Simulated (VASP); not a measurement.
# CuO in VASP: single point with PBE+D3(BJ)

Aim: the single point of CuO with PBE+D3(BJ).

All numbers are computed with VASP 6.6.1; they aren't measurements. Logs are shortened: lines on timing, memory, paths and dates and some standing lists are left out, and cuts for length are marked.

**1. The undisturbed crystal**

The cell holds a slab with vacuum, 4 atoms: a = 3.878 Å, b = 3.878 Å, c = 30.000 Å, α = 90.00°, β = 90.00°, γ = 90.00°.

The cell was built by a generator and needn't be a form met in nature.

**2. Single point, PBE+D3(BJ) (biaxial strain +0.070, atoms relaxed)**

INCAR

```
PREC = Accurate
ENCUT = 520
EDIFF = 1E-6
ISMEAR = 0
SIGMA = 0.1
LREAL = F
LASPH = T
NELM = 60
ALGO = Normal
ISIF = 2
LWAVE = F
LCHARG = F
LDIPOL = T
IDIPOL = 3
DIPOL = 0.5 0.5 0.500
GGA = PE
IVDW = 12
NBANDS = 25
```

KPOINTS

```
Automatic mesh
0
Gamma
  12 12 1
```

POSCAR

```
CuO
1.0
    4.1499678378      0.0000000000      0.0000000000
    0.0000000000      4.1499678378      0.0000000000
    0.0000000000      0.0000000000     30.0000000000
Cu O
2 2
Direct
    0.0000000000      0.0000000000      0.5000000000
    0.5000000000      0.5000000000      0.5000000000
    0.0000000000      0.5000000000      0.4999089072
    0.5000000000      0.0000000000      0.5000910928
```

Potentials or basis: VASP PAW PBE potentials, release 64 (Cu, O).

Command:

```sh
$ cat potpaw_PBE.64/Cu/POTCAR potpaw_PBE.64/O/POTCAR > POTCAR
$ mpirun -np 1 vasp_std > vasp.out
```

OUTCAR:

```text
PREC = Accurate
   ENCUT = 520
   EDIFF = 1E-6
   ISMEAR = 0
   LREAL = F
   LASPH = T
   NELM = 60
   ISIF = 2
   GGA = PE
   IVDW = 12
 IVDW          = 12

 ion  position               nearest neighbor table
   1  0.000  0.000  0.500-   3 2.07   4 2.07   3 2.07   4 2.07
   2  0.500  0.500  0.500-   3 2.07   4 2.07   4 2.07   3 2.07
   3  0.000  0.500  0.500-   1 2.07   2 2.07   1 2.07   2 2.07
   4  0.500  0.000  0.500-   1 2.07   2 2.07   2 2.07   1 2.07

  LATTYP: Found a simple tetragonal cell.
 ALAT       =     4.1499678378
 C/A-ratio  =     7.2289716867

  Lattice vectors:

 A1 = (   4.1499678378,   0.0000000000,   0.0000000000)
 A2 = (   0.0000000000,   4.1499678378,   0.0000000000)
 A3 = (   0.0000000000,   0.0000000000,  30.0000000000)

Analysis of symmetry for initial positions (statically):
=====================================================================
 Subroutine PRICEL returns:
 Original cell was already a primitive cell.

 Routine SETGRP: Setting up the symmetry group for a
 simple tetragonal supercell.

 Subroutine GETGRP returns: Found 16 space group operations
 (whereof  8 operations were pure point group operations)
 out of a pool of 16 trial point group operations.

The static configuration has the point symmetry D_2d.
 The point group associated with its full space group is D_4h.

Analysis of symmetry for dynamics (positions and initial velocities):
=====================================================================
 Subroutine PRICEL returns:
 Original cell was already a primitive cell.

 Routine SETGRP: Setting up the symmetry group for a
 simple tetragonal supercell.

 Subroutine GETGRP returns: Found 16 space group operations
 (whereof  8 operations were pure point group operations)
 out of a pool of 16 trial point group operations.

The dynamic configuration has the point symmetry D_2d.
 The point group associated with its full space group is D_4h.

 Subroutine INISYM returns: Found 16 space group operations
 (whereof  8 operations are pure point group operations),
 and found     1 'primitive' translations

----------------------------------------------------------------------------------------

                                     Primitive cell

  volume of cell :     516.6670

  direct lattice vectors                    reciprocal lattice vectors
     4.149967838  0.000000000  0.000000000     0.240965723  0.000000000  0.000000000
     0.000000000  4.149967838  0.000000000     0.000000000  0.240965723  0.000000000
     0.000000000  0.000000000 30.000000000     0.000000000  0.000000000  0.033333333

  length of vectors
     4.149967838  4.149967838 30.000000000     0.240965723  0.240965723  0.033333333

  position of ions in fractional coordinates (direct lattice)
     0.000000000  0.000000000  0.500000000
     0.500000000  0.500000000  0.500000000
     0.000000000  0.500000000  0.499908907
     0.500000000  0.000000000  0.500091093

  ion indices of the primitive-cell ions
   primitive index   ion index
                 1           1
                 2           2
                 3           3
                 4           4

----------------------------------------------------------------------------------------

 KPOINTS: Automatic mesh

Automatic generation of k-mesh.
 Grid dimensions read from file:
 generate k-points for:   12   12    1

 Generating k-lattice:

  Cartesian coordinates                     Fractional coordinates (reciprocal lattice)
     0.020080477  0.000000000  0.000000000     0.083333333  0.000000000  0.000000000
     0.000000000  0.020080477  0.000000000     0.000000000  0.083333333  0.000000000
     0.000000000  0.000000000  0.033333333     0.000000000  0.000000000  1.000000000

  Length of vectors
     0.020080477  0.020080477  0.033333333

  Shift w.r.t. Gamma in fractional coordinates (k-lattice)
     0.000000000  0.000000000  0.000000000

 Subroutine IBZKPT returns following result:
 ===========================================

 Found     28 irreducible k-points:

 Following reciprocal coordinates:
            Coordinates               Weight
  0.000000  0.000000  0.000000      1.000000
  0.083333  0.000000  0.000000      4.000000
  0.166667  0.000000  0.000000      4.000000
  0.250000  0.000000  0.000000      4.000000
  0.333333  0.000000  0.000000      4.000000
  0.416667  0.000000  0.000000      4.000000
[... 16 lines left out ...]
  0.333333  0.333333  0.000000      4.000000
  0.416667  0.333333  0.000000      8.000000
 [... further k-points ...]
   k-points           NKPTS =     28   k-points in BZ     NKDIM =     28   number of bands    NBANDS=     25
   number of dos      NEDOS =    301   number of ions     NIONS =      4
   total plane-waves  NPLWV = 229376
   dimension x,y,z NGX =    32 NGY =   32 NGZ =  224
   dimension x,y,z NGXF=    64 NGYF=   64 NGZF=  448
   ions per type =               2   2
   NGX,Y,Z   is equivalent  to a cutoff of  12.82, 12.82, 12.41 a.u.
   NGXF,Y,Z  is equivalent  to a cutoff of  25.64, 25.64, 24.83 a.u.
 SYSTEM =  unknown system
   PREC   = accura    normal or accurate (medium, high low for compatibility)
   ISTART =      0    job   : 0-new  1-cont  2-samecut
   ICHARG =      2    charge: 1-file 2-atom 10-const
   ISPIN  =      1    spin polarized calculation?
   LNONCOLLINEAR =      F non collinear calculations
   LSORBIT =      F    spin-orbit coupling
   LASPH  =      T    aspherical Exc in radial PAW
   ENCUT  =  520.0 eV  38.22 Ry    6.18 a.u.   7.72  7.72 55.78*2*pi/ulx,y,z
   NELM   =     60;   NELMIN=  2; NELMDL= -5     # of ELM steps
   EDIFF  = 0.1E-05   stopping-criterion for ELM
   LREAL  =      F    real-space projection
   EDIFFG = 0.1E-04   stopping-criterion for IOM
   NSW    =      0    number of steps for IOM
   IBRION =     -1    ionic relax: 0-MD 1-quasi-New 2-CG
   NFREE  =      0    steps in history (QN), initial steepest desc. (CG)
   ISIF   =      2    stress and relaxation
   ISYM   =      2    0-nonsym 1-usesym 2-fastsym
   POTIM  = 0.5000    time-step for ionic-motion
   TEBEG  =    0.0;   TEEND  =   0.0 temperature during run
   PSTRESS=    0.0 pullay stress
   NELECT =      34.0000    total number of electrons
   NUPDOWN=      -1.0000    fix difference up-down
   EMIN   =  10.00;   EMAX   =-10.00  energy-range for DOS
   EFERMI =   0.00;   METHOD = LEGACY
   ISMEAR =     0;   SIGMA  =   0.10  broadening in eV -4-tet -1-fermi 0-gaus
   EFERMI_NEDOS =   21; number of points for ismear=-14 and -15
   IALGO  =     38    algorithm
   IMIX   =      4    mixing-type and parameters
     AMIX     =   0.40;   BMIX     =  1.00
     AMIX_MAG =   1.60;   BMIX_MAG =  1.00
  volume/ion in A,a.u.               =     129.17       871.66
  Fermi-wavevector in a.u.,A,eV,Ry     =   0.660943  1.249002  5.943652  0.436846
  Thomas-Fermi vector in A             =   1.733549
   LORBIT       =      0    0 simple, 1 ext, 2 COOP (PROOUT), +10 PAW based schemes
   GGA     = PE    functional components
   LHFCALC =     F    Hartree Fock is set to
   AEXX    =    0.0000 exact exchange contribution
   IVDW    =    12    specifies the selected vdW correction
   LEPSILON=     F    determine dielectric tensor
   LRPA    =     F    only Hartree local field effects (RPA)
 non-spin polarized calculation
 Gauss-broadening in eV      SIGMA  =   0.10
  energy-cutoff  :      520.00
  volume of cell :      516.67
 maximum number of plane-waves:     13972
 NGX is ok and might be reduce to    32
   NGX = 15   NGY = 15   NGZ =111

 dipolmoment           0.000000      0.000000      0.000000 electrons x Angstroem

 number of electron      34.0000012 magnetization

 dipolmoment           0.000000      0.000000     -0.000000 electrons x Angstroem

 Free energy of the ion-electron system (eV)
  ---------------------------------------------------
  ext. energy  EPLUGINS =         0.00000000
  ---------------------------------------------------
  free energy    TOTEN  =       -18.44954512 eV

  energy without entropy =      -18.43070739  energy(sigma->0) =      -18.44012626

 E-fermi :  -4.9148     XC(G=0):  -1.4216

 val. band max:       -4.9435144534   @ k =   0.2500   0.1667   0.0000
 cond. band min:      -4.9041955277   @ k =   0.4167   0.4167   0.0000
 fundamental gap:      0.0393189257
 Fermi energy:        -4.9147959498

 k-point     1 :       0.0000    0.0000    0.0000
  band No.  band energies     occupation
      1     -22.4416      2.00000
      2     -21.6105      2.00000
      3      -8.9078      2.00000
      4      -8.9078      2.00000
      5      -7.3944      2.00000
      6      -7.3864      2.00000
[... 17 lines left out ...]
     24       1.0261      0.00000
     25       1.7020      0.00000

 k-point     2 :       0.0833    0.0000    0.0000
  band No.  band energies     occupation
      1     -22.4220      2.00000
      2     -21.6173      2.00000
      3      -9.0061      2.00000
      4      -8.9015      2.00000
      5      -7.5079      2.00000
      6      -7.4179      2.00000
[... 17 lines left out ...]
     24       1.0846      0.00000
     25       1.7656      0.00000

 k-point     3 :       0.1667    0.0000    0.0000
  band No.  band energies     occupation
      1     -22.3652      2.00000
      2     -21.6390      2.00000
      3      -9.2373      2.00000
      4      -8.8808      2.00000
      5      -7.9125      2.00000
      6      -7.7320      2.00000
[... 552 lines left out ...]
 k-point    23 :       0.3333    0.3333    0.0000
  band No.  band energies     occupation
      1     -21.9735      2.00000
      2     -21.7530      2.00000
      3     -10.3086      2.00000
      4      -9.9940      2.00000
      5      -9.0643      2.00000
      6      -8.8077      2.00000
[... 17 lines left out ...]
     24       2.8889      0.00000
     25       2.9885      0.00000

 k-point    24 :       0.4167    0.3333    0.0000
  band No.  band energies     occupation
      1     -21.8982      2.00000
      2     -21.7831      2.00000
      3     -10.4212      2.00000
      4     -10.2600      2.00000
      5      -9.0583      2.00000
      6      -8.9294      2.00000
[... 17 lines left out ...]
     24       3.4031      0.00000
     25       3.5329      0.00000

 [... further k-points ...]

------------------------ aborting loop because EDIFF is reached ----------------------------------------

 vacuum level on the upper side and lower side of the slab       (xc-potential included)        -0.006        -0.006

 Edisp (eV)   -0.37179

 E8    (eV) :    -0.1515

  FORCE on cell =-STRESS in cart. coord.  units (eV):
  Direction    XX          YY          ZZ          XY          YZ          ZX
  --------------------------------------------------------------------------------------
  -------------------------------------------------------------------------------------
  Total      -9.08429    -9.08429    -0.06526     0.00000     0.00000     0.00000
  in kB     -28.17026   -28.17026    -0.20236     0.00000     0.00000     0.00000
  external pressure =      -18.85 kB  Pullay stress =        0.00 kB

 VOLUME and BASIS-vectors are now :
 -----------------------------------------------------------------------------
  energy-cutoff  :      520.00
  volume of cell :      516.67
      direct lattice vectors                 reciprocal lattice vectors
     4.149967838  0.000000000  0.000000000     0.240965723  0.000000000  0.000000000
     0.000000000  4.149967838  0.000000000     0.000000000  0.240965723  0.000000000
     0.000000000  0.000000000 30.000000000     0.000000000  0.000000000  0.033333333

 POSITION                                       TOTAL-FORCE (eV/Angst)
 -----------------------------------------------------------------------------------
      0.00000      0.00000     15.00000        -0.000000      0.000000      0.000000
      2.07498      2.07498     15.00000        -0.000000      0.000000      0.000000
      0.00000      2.07498     14.99727         0.000000      0.000000      0.004341
      2.07498      0.00000     15.00273        -0.000000      0.000000     -0.004341
 -----------------------------------------------------------------------------------
    total drift:                                0.000000      0.000000      0.000000

  FREE ENERGIE OF THE ION-ELECTRON SYSTEM (eV)
  ---------------------------------------------------
  free  energy   TOTEN  =       -18.8213363170 eV

  energy  without entropy=      -18.8024985789  energy(sigma->0) =      -18.81191745

 vacuum level on the upper side and lower side of the slab         0.810         0.810
```

Wall time 5.3 min (1 thread of AMD EPYC 9R45 (Zen 5), shared host); peak memory 0.67 GiB.

What came out:

```
Free energy                : -18.8213 eV
Largest force              : 0.004 eV/Å
Band gap on the k mesh     : none (metal or under the smearing width)
Dispersion energy per atom : -0.093 eV
```

Forces on the atoms (eV/Å):
```
Cu   0.000  0.000  0.000
Cu   0.000  0.000  0.000
O    0.000  0.000  0.004
O    0.000  0.000 -0.004
```

Levels at points of the mesh, in eV from the Fermi level:
```
           k point  band 14  band 15  band 16  band 17  band 18  band 19  band 20  band 21  band 22  band 23
(0.00, 0.00, 0.00)    -1.38    -1.33    -1.30    -1.18    -1.09     2.31     4.87     5.65     5.66     5.90
(0.50, 0.00, 0.00)    -1.08    -0.47    -0.47    -0.43    -0.43     5.59     5.59     6.23     6.23     7.87
(0.50, 0.50, 0.00)    -0.96     0.05     0.05     1.54     1.54     6.27     6.27     7.43     7.43     7.61
```

Caveat: the run has no spin polarisation; semilocal functionals often make such compounds metallic where correlation or magnetic order opens a gap, which also shifts bond lengths.
